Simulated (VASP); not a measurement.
# BaF2 (Fm-3m) in VASP: a series of runs

The runs below take BaF2 through relaxation of cell and atoms, electrostatic potential, with LDA.

Everything below comes from runs of VASP 6.6.1. Logs are shortened: lines on timing, memory, paths and dates and some standing lists are left out, and cuts for length are marked.

## Step 1: Starting point

The structure is cubic, space group Fm-3m (No. 225). Conventional cell: a = 6.160 Å, b = 6.160 Å, c = 6.160 Å, α = 90.00°, β = 90.00°, γ = 90.00°. Ba (site symmetry m-3m) has 8 F at 2.67 Å as nearest neighbours. F (site symmetry -43m) is surrounded by 4 Ba at 2.67 Å.

The cell was built by a generator and needn't be a form met in nature.

## Step 2: Relaxation of cell and atoms, LDA

The input, INCAR:

```
SYSTEM = BaF2
  ALGO = Fast
  EDIFF = 1E-7
  EDIFFG = -0.005
  ENCUT = 600
  GGA = CA
  IBRION = 2
  ISIF = 3
  ISMEAR = 0
  LASPH = .TRUE.
  LCHARG = .FALSE.
  LREAL = .FALSE.
  LWAVE = .FALSE.
  NELM = 120
  NSW = 60
  PREC = Accurate
  SIGMA = 0.02
```

The input, KPOINTS:

```
k-points
0
G
  8 8 8
  0 0 0
```

The input, POSCAR:

```
BaF2
1.0
    0.0000000000      3.0800000000      3.0800000000
    3.0800000000      0.0000000000      3.0800000000
    3.0800000000      3.0800000000      0.0000000000
Ba F
1 2
Direct
    0.0000000000      0.0000000000      0.0000000000
    0.2500000000      0.2500000000      0.2500000000
    0.7500000000      0.7500000000      0.7500000000
```

Potentials or basis: VASP PAW LDA potentials, release 64 (Ba_sv, F).

Launch:

```
cat potpaw_LDA.64/Ba_sv/POTCAR potpaw_LDA.64/F/POTCAR > POTCAR
mpirun -np 1 vasp_std > vasp.out
```

OUTCAR:

```text
SYSTEM = BaF2
   EDIFF = 1E-7
   EDIFFG = -0.005
   ENCUT = 600
   GGA = CA
   IBRION = 2
   ISIF = 3
   ISMEAR = 0
   LASPH = .TRUE.
   LREAL = .FALSE.
   NELM = 120
   NSW = 60
   PREC = Accurate

 ion  position               nearest neighbor table
   1  0.000  0.000  0.000-   3 2.67   3 2.67   3 2.67   2 2.67   3 2.67   2 2.67   2 2.67   2 2.67

   2  0.250  0.250  0.250-   1 2.67   1 2.67   1 2.67   1 2.67
   3  0.750  0.750  0.750-   1 2.67   1 2.67   1 2.67   1 2.67

  LATTYP: Found a face centered cubic cell.
 ALAT       =     6.1600000000

  Lattice vectors:

 A1 = (   0.0000000000,   3.0800000000,   3.0800000000)
 A2 = (   3.0800000000,   0.0000000000,   3.0800000000)
 A3 = (   3.0800000000,   3.0800000000,   0.0000000000)

Analysis of symmetry for initial positions (statically):
=====================================================================
 Subroutine PRICEL returns:
 Original cell was already a primitive cell.

 Routine SETGRP: Setting up the symmetry group for a
 face centered cubic supercell.

 Subroutine GETGRP returns: Found 48 space group operations
 (whereof 48 operations were pure point group operations)
 out of a pool of 48 trial point group operations.

The static configuration has the point symmetry O_h .

Analysis of symmetry for dynamics (positions and initial velocities):
=====================================================================
 Subroutine PRICEL returns:
 Original cell was already a primitive cell.

 Routine SETGRP: Setting up the symmetry group for a
 face centered cubic supercell.

 Subroutine GETGRP returns: Found 48 space group operations
 (whereof 48 operations were pure point group operations)
 out of a pool of 48 trial point group operations.

The dynamic configuration has the point symmetry O_h .

 Subroutine INISYM returns: Found 48 space group operations
 (whereof 48 operations are pure point group operations),
 and found     1 'primitive' translations

----------------------------------------------------------------------------------------

                                     Primitive cell

  volume of cell :      58.4362

  direct lattice vectors                    reciprocal lattice vectors
     0.000000000  3.080000000  3.080000000    -0.162337662  0.162337662  0.162337662
     3.080000000  0.000000000  3.080000000     0.162337662 -0.162337662  0.162337662
     3.080000000  3.080000000  0.000000000     0.162337662  0.162337662 -0.162337662

  length of vectors
[... 99 lines left out ...]
   ISMEAR =     0;   SIGMA  =   0.02  broadening in eV -4-tet -1-fermi 0-gaus
   EFERMI_NEDOS =   21; number of points for ismear=-14 and -15
   IALGO  =     68    algorithm
   IMIX   =      4    mixing-type and parameters
     AMIX     =   0.40;   BMIX     =  1.00
     AMIX_MAG =   1.60;   BMIX_MAG =  1.00
  volume/ion in A,a.u.               =      19.48       131.45
  Fermi-wavevector in a.u.,A,eV,Ry     =   1.216890  2.299588 20.147785  1.480820
  Thomas-Fermi vector in A             =   2.352228
   LORBIT       =      0    0 simple, 1 ext, 2 COOP (PROOUT), +10 PAW based schemes
   GGA     = CA    functional components
   LHFCALC =     F    Hartree Fock is set to
   AEXX    =    0.0000 exact exchange contribution
   IVDW    =     0    specifies the selected vdW correction
   LEPSILON=     F    determine dielectric tensor
   LRPA    =     F    only Hartree local field effects (RPA)
 conjugate gradient relaxation of ions
 non-spin polarized calculation
 RMM-DIIS sequential band-by-band and
 Gauss-broadening in eV      SIGMA  =   0.02
  energy-cutoff  :      600.00
  volume of cell :       58.44
 maximum number of plane-waves:      1964
   NGX = 17   NGY = 17   NGZ = 17

--------------------------------------- Ionic step        1  -------------------------------------------

 number of electron      23.9999992 magnetization

 Free energy of the ion-electron system (eV)
  ---------------------------------------------------
  ext. energy  EPLUGINS =         0.00000000
  ---------------------------------------------------
  free energy    TOTEN  =       -18.61810514 eV

  energy without entropy =      -18.61810514  energy(sigma->0) =      -18.61810514

------------------------ aborting loop because EDIFF is reached ----------------------------------------

  FORCE on cell =-STRESS in cart. coord.  units (eV):
  Direction    XX          YY          ZZ          XY          YZ          ZX
  --------------------------------------------------------------------------------------
  -------------------------------------------------------------------------------------
  Total       -0.8581399     -0.8581399     -0.8581399     -0.0000000     -0.0000000     -0.0000000
  in kB      -23.5280835    -23.5280835    -23.5280835     -0.0000000     -0.0000000     -0.0000000
  external PRESSURE =     -23.5280835 kB  Pullay stress =       0.0000000 kB
[... 61 lines left out ...]
--------------------------------------- Ionic step        3  -------------------------------------------

 number of electron      23.9999989 magnetization

 Free energy of the ion-electron system (eV)
  ---------------------------------------------------
  ext. energy  EPLUGINS =         0.00000000
  ---------------------------------------------------
  free energy    TOTEN  =       -18.63389914 eV

  energy without entropy =      -18.63389914  energy(sigma->0) =      -18.63389914

 E-fermi :  -2.1089     XC(G=0):  -9.5916

 val. band max:       -2.2145760617   @ k =  -0.2500   0.2500   0.0000
 cond. band min:       4.3958715554   @ k =   0.0000   0.0000   0.0000
 fundamental gap:      6.6104476171
 Fermi energy:        -2.1088592570

 k-point     1 :       0.0000    0.0000    0.0000
  band No.  band energies     occupation
      1     -25.0270      2.00000
      2     -20.8167      2.00000
      3     -20.6978      2.00000
      4      -9.8019      2.00000
      5      -9.8019      2.00000
      6      -9.8019      2.00000
[... 433 lines left out ...]
      3     -20.9989      2.00000
      4     -10.1885      2.00000
      5      -9.9816      2.00000
      6      -9.9785      2.00000
[... 8 lines left out ...]
     15       7.4975      0.00000
     16       8.2557      0.00000

 [... further k-points ...]

------------------------ aborting loop because EDIFF is reached ----------------------------------------

  FORCE on cell =-STRESS in cart. coord.  units (eV):
  Direction    XX          YY          ZZ          XY          YZ          ZX
  --------------------------------------------------------------------------------------
  -------------------------------------------------------------------------------------
  Total        0.0008302      0.0008302      0.0008302      0.0000000      0.0000000      0.0000000
  in kB        0.0236030      0.0236030      0.0236030      0.0000000      0.0000000      0.0000000
  external PRESSURE =       0.0236030 kB  Pullay stress =       0.0000000 kB
[... 18 lines left out ...]
  FREE ENERGIE OF THE ION-ELECTRON SYSTEM (eV)
  ---------------------------------------------------
  free  energy   TOTEN  =       -18.6338991360 eV

  energy  without entropy=      -18.6338991360  energy(sigma->0) =      -18.63389914

 reached required accuracy - stopping structural energy minimisation
```

OSZICAR:

```text
N       E                     dE             d eps       ncg     rms          rms(c)
DAV:   1     0.169505500208E+03    0.16951E+03   -0.14248E+04   928   0.157E+03
[... 38 lines left out ...]
RMM:   2    -0.186342966545E+02    0.64261E-02   -0.30336E-02   928   0.135E+00    0.106E-01
RMM:   3    -0.186340216119E+02    0.27504E-03   -0.18640E-03   937   0.323E-01    0.506E-02
RMM:   4    -0.186338913303E+02    0.13028E-03   -0.71677E-04   947   0.195E-01    0.189E-02
RMM:   5    -0.186338949164E+02   -0.35861E-05   -0.78103E-05   991   0.630E-02    0.680E-03
RMM:   6    -0.186338992144E+02   -0.42981E-05   -0.18900E-05  1105   0.247E-02    0.384E-03
RMM:   7    -0.186338990932E+02    0.12121E-06   -0.42025E-06  1006   0.137E-02    0.139E-03
RMM:   8    -0.186338991360E+02   -0.42849E-07   -0.64230E-07   803   0.447E-03
   3 F= -.18633899E+02 E0= -.18633899E+02  d E =-.157940E-01
```

Wall time 53 s (1 thread of Intel Xeon Platinum 8488C (Sapphire Rapids), shared host); peak memory 0.2 GiB.

What came out:

```yaml
Free_energy: -18.6339 eV
Relaxed_volume: 18.79 Å³/atom
Relaxed_cell: a = 4.303 Å, b = 4.303 Å, c = 4.303 Å, α = 60.00°, β = 60.00°, γ = 60.00°
Space_group_after_relaxing_to_0.05_Å: Fm-3m (No. 225)
Energy_gained_by_relaxing: 5.3 meV/atom
Ionic_steps: 3
Pressure_after_relaxing: 0.0 GPa
Band_gap_on_the_k_mesh: 6.61 eV, indirect (least direct gap 6.74 eV)
```

The path:
| step | energy change (eV) | largest force (eV/Å) | pressure (GPa) | volume (Å³) |
| --- | --- | --- | --- | --- |
| 1 | 0.0000 | 0.0000 | -2.35 | 58.44 |
| 2 | -0.0154 | 0.0000 | 0.39 | 56.05 |
| 3 | -0.0158 | 0.0000 | 0.00 | 56.36 |

Final structure:
```yaml
crystal:
  lattice:
    - [0.00000, 3.04303, 3.04303]
    - [3.04303, 0.00000, 3.04303]
    - [3.04303, 3.04303, 0.00000]
  atoms:
    - { symbol: Ba, position: [0.00000, 0.00000, 0.00000] }
    - { symbol: F, position: [0.25000, 0.25000, 0.25000] }
    - { symbol: F, position: [0.75000, 0.75000, 0.75000] }
```

Levels at points of the mesh, in eV from the valence-band top:
```tsv
k point	band 8	band 9	band 10	band 11	band 12	band 13	band 14	band 15	band 16
(0.00, 0.00, 0.00)	-1.75	-1.75	-0.13	-0.13	-0.13	6.61	9.26	9.26	11.76
(0.50, 0.00, 0.00)	-1.30	-0.78	-0.37	-0.18	-0.18	9.26	9.26	9.27	9.56
(0.50, 0.50, 0.00)	-0.47	-0.47	-0.30	-0.30	-0.21	7.07	9.15	10.97	12.38
```

Caveat: spin-orbit coupling is left out, which moves the levels of the heavy elements.

## Step 3: Electrostatic potential, LDA

This run uses another cell than the first one, of 18.79 Å³/atom, 0.964 times its volume.

The input, INCAR:

```
  ALGO = Fast
  EDIFF = 1E-7
  ENCUT = 520
  GGA = CA
  ISIF = 2
  ISMEAR = 0
  LASPH = True
  LCHARG = True
  LREAL = False
  LVHAR = True
  LWAVE = False
  NELM = 100
  PREC = Accurate
  SIGMA = 0.02
```

The input, KPOINTS:

```
k-points
0
Gamma
  8 8 8
```

The input, POSCAR:

```
BaF2                                    
1.0
    0.0000000000      3.0430292699      3.0430292699
    3.0430292699     -0.0000000000      3.0430292699
    3.0430292699      3.0430292699     -0.0000000000
  Ba              F             
     1     2
Direct
     0.0000000000000000    0.0000000000000000    0.0000000000000000
     0.2500000000000000    0.2500000000000000    0.2500000000000000
     0.7500000000000000    0.7500000000000000    0.7500000000000000
```

Potentials or basis: VASP PAW LDA potentials, release 64 (Ba_sv, F).

Launch:

```
cat potpaw_LDA.64/Ba_sv/POTCAR potpaw_LDA.64/F/POTCAR > POTCAR
mpirun -np 1 vasp_std > vasp.out
```

OUTCAR:

```text
EDIFF = 1E-7
   ENCUT = 520
   GGA = CA
   ISIF = 2
   ISMEAR = 0
   LASPH = True
   LREAL = False
   NELM = 100
   PREC = Accurate

 ion  position               nearest neighbor table
   1  0.000  0.000  0.000-   3 2.64   3 2.64   3 2.64   2 2.64   3 2.64   2 2.64   2 2.64   2 2.64

   2  0.250  0.250  0.250-   1 2.64   1 2.64   1 2.64   1 2.64
   3  0.750  0.750  0.750-   1 2.64   1 2.64   1 2.64   1 2.64

  LATTYP: Found a face centered cubic cell.
 ALAT       =     6.0860585398

  Lattice vectors:

 A1 = (   0.0000000000,   3.0430292699,   3.0430292699)
 A2 = (   3.0430292699,   0.0000000000,   3.0430292699)
 A3 = (   3.0430292699,   3.0430292699,   0.0000000000)

Analysis of symmetry for initial positions (statically):
=====================================================================
 Subroutine PRICEL returns:
 Original cell was already a primitive cell.

 Routine SETGRP: Setting up the symmetry group for a
 face centered cubic supercell.

 Subroutine GETGRP returns: Found 48 space group operations
 (whereof 48 operations were pure point group operations)
 out of a pool of 48 trial point group operations.

The static configuration has the point symmetry O_h .

Analysis of symmetry for dynamics (positions and initial velocities):
=====================================================================
 Subroutine PRICEL returns:
 Original cell was already a primitive cell.

 Routine SETGRP: Setting up the symmetry group for a
 face centered cubic supercell.

 Subroutine GETGRP returns: Found 48 space group operations
 (whereof 48 operations were pure point group operations)
 out of a pool of 48 trial point group operations.

The dynamic configuration has the point symmetry O_h .

[... 116 lines left out ...]
   EFERMI_NEDOS =   21; number of points for ismear=-14 and -15
   IALGO  =     68    algorithm
   IMIX   =      4    mixing-type and parameters
     AMIX     =   0.40;   BMIX     =  1.00
     AMIX_MAG =   1.60;   BMIX_MAG =  1.00
  volume/ion in A,a.u.               =      18.79       126.77
  Fermi-wavevector in a.u.,A,eV,Ry     =   1.231674  2.327526 20.640323  1.517021
  Thomas-Fermi vector in A             =   2.366474
   LORBIT       =      0    0 simple, 1 ext, 2 COOP (PROOUT), +10 PAW based schemes
   GGA     = CA    functional components
   LHFCALC =     F    Hartree Fock is set to
   AEXX    =    0.0000 exact exchange contribution
   IVDW    =     0    specifies the selected vdW correction
   LEPSILON=     F    determine dielectric tensor
   LRPA    =     F    only Hartree local field effects (RPA)
 non-spin polarized calculation
 RMM-DIIS sequential band-by-band and
 Gauss-broadening in eV      SIGMA  =   0.02
  energy-cutoff  :      520.00
  volume of cell :       56.36
 maximum number of plane-waves:      1540
   NGX = 17   NGY = 17   NGZ = 17

 number of electron      24.0000012 magnetization

 Free energy of the ion-electron system (eV)
  ---------------------------------------------------
  ext. energy  EPLUGINS =         0.00000000
  ---------------------------------------------------
  free energy    TOTEN  =       -18.62585568 eV

  energy without entropy =      -18.62585568  energy(sigma->0) =      -18.62585568

 E-fermi :  -2.1078     XC(G=0):  -9.5919

 val. band max:       -2.2113120355   @ k =  -0.2500   0.2500   0.0000
 cond. band min:       4.3962767924   @ k =   0.0000   0.0000   0.0000
 fundamental gap:      6.6075888279
 Fermi energy:        -2.1077783475

 k-point     1 :       0.0000    0.0000    0.0000
  band No.  band energies     occupation
      1     -25.0264      2.00000
      2     -20.8128      2.00000
      3     -20.6953      2.00000
      4      -9.8012      2.00000
      5      -9.8012      2.00000
      6      -9.8012      2.00000
[... 433 lines left out ...]
      3     -20.9963      2.00000
      4     -10.1877      2.00000
      5      -9.9809      2.00000
      6      -9.9777      2.00000
[... 8 lines left out ...]
     15       7.4980      0.00000
     16       8.2565      0.00000

 [... further k-points ...]

------------------------ aborting loop because EDIFF is reached ----------------------------------------

  FORCE on cell =-STRESS in cart. coord.  units (eV):
  Direction    XX          YY          ZZ          XY          YZ          ZX
  --------------------------------------------------------------------------------------
  -------------------------------------------------------------------------------------
  Total        0.0423257      0.0423257      0.0423257      0.0000000      0.0000000      0.0000000
  in kB        1.2032789      1.2032789      1.2032789      0.0000000      0.0000000      0.0000000
  external PRESSURE =       1.2032789 kB  Pullay stress =       0.0000000 kB

 VOLUME and BASIS-vectors are now :
 -----------------------------------------------------------------------------
  energy-cutoff  :      520.00
  volume of cell :       56.36
      direct lattice vectors                 reciprocal lattice vectors
     0.000000000  3.043029270  3.043029270    -0.164309954  0.164309954  0.164309954
     3.043029270  0.000000000  3.043029270     0.164309954 -0.164309954  0.164309954
     3.043029270  3.043029270  0.000000000     0.164309954  0.164309954 -0.164309954

 POSITION                                       TOTAL-FORCE (eV/Angst)
 -----------------------------------------------------------------------------------
      0.00000      0.00000      0.00000        -0.000000      0.000000     -0.000000
      1.52151      1.52151      1.52151         0.000000     -0.000000      0.000000
      4.56454      4.56454      4.56454        -0.000000      0.000000      0.000000
 -----------------------------------------------------------------------------------
    total drift:                               -0.000000     -0.000000      0.000000

  FREE ENERGIE OF THE ION-ELECTRON SYSTEM (eV)
  ---------------------------------------------------
  free  energy   TOTEN  =       -18.6258556837 eV

  energy  without entropy=      -18.6258556837  energy(sigma->0) =      -18.62585568
```

It took 23 s on 1 thread of Intel Xeon Platinum 8488C (Sapphire Rapids), shared host; peak memory 0.17 GiB.

Results:

```
Free energy            : -18.6259 eV
Pressure               : 0.1 GPa
Band gap on the k mesh : 6.61 eV, indirect (least direct gap 6.73 eV)
```

Caveat: spin-orbit coupling is left out, which moves the levels of the heavy elements. A k mesh can miss the band edges.
